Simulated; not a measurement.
Computed with DFT PBE, scalar-relativistic, plane waves, PAW. All cells share a 420 eV cutoff and Γ-centred k meshes spaced about 0.3 Å⁻¹ or finer (0.25 for metals, 2π included). No spin polarisation.

These are static total energies at zero pressure.

Two relaxed structures of GaBiSe3:

A.

Space group R3m:H (No. 160). a = 3.959 Å, b = 3.959 Å, c = 30.903 Å, α = 90.00°, β = 90.00°, γ = 120.00°
```tsv
atom	site	symmetry	x	y	z
Ga	3a	3m	0.0000	0.0000	0.1839
Bi	3a	3m	0.3333	0.6667	0.0624
Se	3a	3m	0.3333	0.6667	0.2226
Se	3a	3m	0.6667	0.3333	0.1292
Se	3a	3m	0.0000	0.0000	0.0083
```

B.

Space group C2/m (No. 12). a = 17.863 Å, b = 4.092 Å, c = 8.086 Å, α = 90.00°, β = 101.00°, γ = 90.00°
| atom | site | symmetry | x | y | z |
| --- | --- | --- | --- | --- | --- |
| Ga | 4i | m | 0.0955 | 0.0000 | 0.8114 |
| Bi | 4i | m | 0.3444 | 0.0000 | 0.6911 |
| Se | 4i | m | 0.1849 | 0.0000 | 0.0801 |
| Se | 4i | m | 0.0187 | 0.5000 | 0.7478 |
| Se | 4i | m | 0.1788 | 0.0000 | 0.5936 |

Question: Which would you expect to be lower, and how large is the difference?

Answer: B is lower, by 42 meV/atom. A has Ga and Bi ordered on tetradymite sites, space group R3m (No. 160), 28.0 Å³/atom and a gap of 0.55 eV on its mesh; B has space group C2/m (No. 12), 29.0 Å³/atom and a gap of 0.40 eV. Counting Se atoms around Bi and Ga (those within 1.25 times the shortest such distance or 1.15 times the sum of covalent radii; a plus sign parts nearer from farther groups), A has Ga 3+3, Bi 6 and B has Ga 4, Bi 6. In A, Ga has 3 Se at 2.58 Å and 3 Se at 2.84 Å; around Bi lie 3 Se at 2.83 Å and 3 Se at 3.08 Å; Se on its first site is surrounded by 3 Ga at 2.58 Å; 2 more sites not described. In B, around Ga lie 4 Se at 2.44–2.51 Å; Bi is surrounded by 6 Se at 2.87–3.06 Å; Se on its first site is surrounded by 1 Ga at 2.44 Å and 2 Bi at 2.87 Å; 2 more sites not described. Both come from trial cells of a structure search, whose lowest cell (Pm, 33.3 Å³/atom) lies 31 meV/atom below the lower of the two.

No dispersion correction is applied, so the spacing and binding between layers, chains or molecules are poorly described (R3m), and this can change margins and order among such cells. These runs have no spin–orbit coupling, which can matter for Bi. Kohn–Sham gaps at this level usually fall short of measured ones. The missing spin–orbit coupling can work the other way here. Cells relaxed within their symmetry can be saddle points. Some structure types and database cells were kept out of the candidates from the start, so a known form may be missing.

Run times: 3 of the runs behind this (PBE cell relaxation; inputs of 5 to 10 atoms) took 3.4 to 18 min of wall time each, on one thread of Intel Xeon at 2.7 GHz. Launch command: `dft run input.yaml --threads 1 --pin off --max-ram 2560MiB --backend cpu --events-out ev --progress --plain --runs-dir out`. The hosts were shared with other jobs. The program was a development build.
